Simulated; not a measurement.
# Is this Zn4Se3S stable against decomposition?

These are results of an electronic-structure code, DFT PBE, scalar-relativistic, plane waves, PAW, not measurements. Settings: cutoff 420 eV, Γ-centred meshes spaced at most about 0.3 Å⁻¹ (2π included), Gaussian smearing. No spin polarisation.

The zero of energy is the elements' standard structures at the same level; no fitted shifts are applied.

These are static total energies at zero pressure. The reference forms of S and Se are held partly by dispersion forces, which this level lacks.

The competitors are the elements and 6 reference phases of this chemical system (from databases or known types: Zn2SeS, ZnS, ZnS2, ZnS3, ZnSe, ZnSe2), relaxed at the same level; other known phases may be missing.

The candidate was reached from: Se and S ordered on zinc blende sites.

```xyz
8
Lattice="-2.8302 2.8302 5.6571 2.8302 -2.8302 5.6571 2.8302 2.8302 -5.6571" Properties=species:S:1:pos:R:3 pbc="T T T"
Zn   -1.3674    1.3674    7.0344
Zn    1.3674   -1.3674    7.0344
Zn    1.4628    1.4628   -1.3774
Zn    1.3674    1.3674    4.2797
Se    0.0000    2.8302    2.8285
Se    2.8302    0.0000    2.8285
Se    0.0000    0.0000    0.0000
S     0.0000    0.0000    5.6571
```

Question: Where does it stand against these competitors?

Answer: Too close to call. Its formation energy is -0.736 eV/atom. The lowest competing mixture at this composition is this:

```
phase      space group             source  share of atoms  ΔE_f (eV/atom)
  ZnS  F-43m (No. 216)                COD          0.2500          -0.822
 ZnSe  F-43m (No. 216)  Materials Project          0.7500          -0.713
```

The mixture lies at -0.740 eV/atom, and the candidate lies level with it within the noise. The candidate matches no cell in the subsets of the Crystallography Open Database and the Materials Project at hand.
